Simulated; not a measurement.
Structure search: one Si₂As candidate

Method: DFT PBE, scalar-relativistic, plane waves, PAW. Cutoff 420 eV, Gaussian smearing, Γ-centred meshes. Cell and atoms relax first on a coarse mesh, the cell is then made exact in the group found at 0.06 to 0.08 Å, and last on a converged mesh; the steps can't lower the symmetry of their start. No spin polarisation.

This trial cell of Si₂As was written down by chemical analogy (P-3m1, No. 164). Its size is a guess.

```cif
data_structure
_symmetry_space_group_name_H-M 'P 1'
_symmetry_Int_Tables_number 1
_cell_length_a 3.7800
_cell_length_b 3.7800
_cell_length_c 10.0000
_cell_angle_alpha 90.000
_cell_angle_beta 90.000
_cell_angle_gamma 120.000
_cell_volume 123.74
loop_
_atom_site_label
_atom_site_type_symbol
_atom_site_fract_x
_atom_site_fract_y
_atom_site_fract_z
_atom_site_occupancy
Si1 Si 0.66667 0.33333 0.04350 1
Si2 Si 0.33333 0.66667 0.95650 1
Si3 Si 0.33333 0.66667 0.72150 1
Si4 Si 0.66667 0.33333 0.27850 1
As1 As 0.33333 0.66667 0.37850 1
As2 As 0.66667 0.33333 0.62150 1
```

Formation energies are uncorrected and refer to the elements' standard structures at the same level.

Question: Describe the relaxed structure.

Answer: The symmetry stays P-3m1 (No. 164). The volume per atom grows by 16.3 %, from 20.6 to 24.0 Å³. The shortest distance goes from 2.35 Å (Si–Si) to 2.32 Å (Si–Si). The ratio c/a of the conventional cell changes by a factor of 1.19. Conventional cell: a = 3.751 Å, c = 11.806 Å. Si on its first site has 4 Si at 2.32–2.37 Å; Si on its second site is surrounded by 1 Si at 2.37 Å and 3 As at 2.42 Å; around As lie 3 Si at 2.42 Å.

```
CELL_PARAMETERS angstrom
3.75119 0.00000 0.00000
-1.87559 3.24862 0.00000
0.00000 0.00000 11.80594
ATOMIC_POSITIONS crystal
Si 0.66667 0.33333 0.03546
Si 0.33333 0.66667 0.96454
Si 0.33333 0.66667 0.76403
Si 0.66667 0.33333 0.23597
As 0.33333 0.66667 0.32795
As 0.66667 0.33333 0.67205
```

Question: Give its energy and gap.

Answer: The formation energy is −0.037 eV/atom and the gap on the 12×12×4 mesh of the 6-atom cell is 0.93 eV.

A negative formation energy is needed for stability but isn't enough: competing phases decide.

The last run used Gaussian smearing of 0.02 eV. Weakly bound directions are ill-defined at this level, which has no dispersion term. Kohn–Sham gaps at this level usually fall short of measured ones. The reference form of As is held partly by dispersion forces, which this level lacks. A later test with randomly moved atoms ended 1 meV/atom higher, in C2/m at a loose tolerance, which is no clear verdict on its stability.

Cost: of two of the runs behind this (PBE cell relaxation; inputs of 6 atoms), the shorter needed 29 s of wall time and the longer 3.3 min, on one thread of Intel Xeon Platinum 8375C (Ice Lake). Launch command: `dft run input.yaml --threads 1 --pin off --max-ram 2560MiB --backend cpu --events-out ev --progress --plain --runs-dir out`. The hosts were shared, so the times are rough. The program was a development build.
